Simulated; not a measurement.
A free-standing 1T monolayer of CaF2 was relaxed with 5 functionals in a PAW code, cell and atoms free, the symmetry of the start kept (meshes: PBE 12×12×1, r2SCAN 12×12×1, PBEsol 12×12×1, LDA 12×12×1, HSE06 6×6×1). All values are calculated for a non-magnetic cell, which may be hypothetical.

The PBEsol result:
```cif
data_structure
_symmetry_space_group_name_H-M 'P 1'
_symmetry_Int_Tables_number 1
_cell_length_a 3.5614
_cell_length_b 3.5614
_cell_length_c 28.8917
_cell_angle_alpha 90.000
_cell_angle_beta 90.000
_cell_angle_gamma 120.000
_cell_volume 317.35
loop_
_atom_site_label
_atom_site_type_symbol
_atom_site_fract_x
_atom_site_fract_y
_atom_site_fract_z
_atom_site_occupancy
Ca1 Ca 0.00000 0.00000 0.31151 1
F1 F 0.33333 0.66667 0.34411 1
F2 F 0.66667 0.33333 0.27891 1
```
Periodic in the plane only; c spans the vacuum.

The sheet's in-plane cell has a = 3.561 Å, b = 3.561 Å (γ = 120.0°), and its outermost atoms lie 1.88 Å apart along the normal. Ca has 6 F at 2.26 Å; F has 3 Ca at 2.26 Å.

(1) How does the cell change with LDA?

(2) How does the cell change with PBE?

(3) Held at the r2SCAN cell, what mean stress does LDA find, and does its sign point to its own minimum?

## Answers

(1) a = 3.509 Å; the area differs by -2.9 % from PBEsol's. Ca is surrounded by 6 F at 2.23 Å; F is surrounded by 3 Ca at 2.23 Å.

(2) a = 3.609 Å; the area differs by +2.7 % from PBEsol's. Ca is surrounded by 6 F at 2.29 Å; F is surrounded by 3 Ca at 2.29 Å.

(3) Yes. LDA -2.17 N/m, and its relaxed area is -4.0 % from r2SCAN's. Compression counts positive, so a positive stress asks for a larger cell.

Run times: 7 timed runs behind this (inputs of 3 atoms) took 3.2 s to 1.8 min of wall time each (median 36 s), on 2 threads of AMD EPYC 7R13 (Zen 3), plus one NVIDIA H100 GPU for 5 of the runs. For example: LDA single point, 3.2 s on 2 threads; r2SCAN relaxation, 35 s on one NVIDIA H100 GPU, with 2 threads; PBEsol relaxation, 49 s on one NVIDIA H100 GPU, with 2 threads; HSE06 relaxation, 1.8 min on one NVIDIA H100 GPU, with 2 threads. This isn't a like-for-like benchmark. The hosts were shared, and the program was a development build.
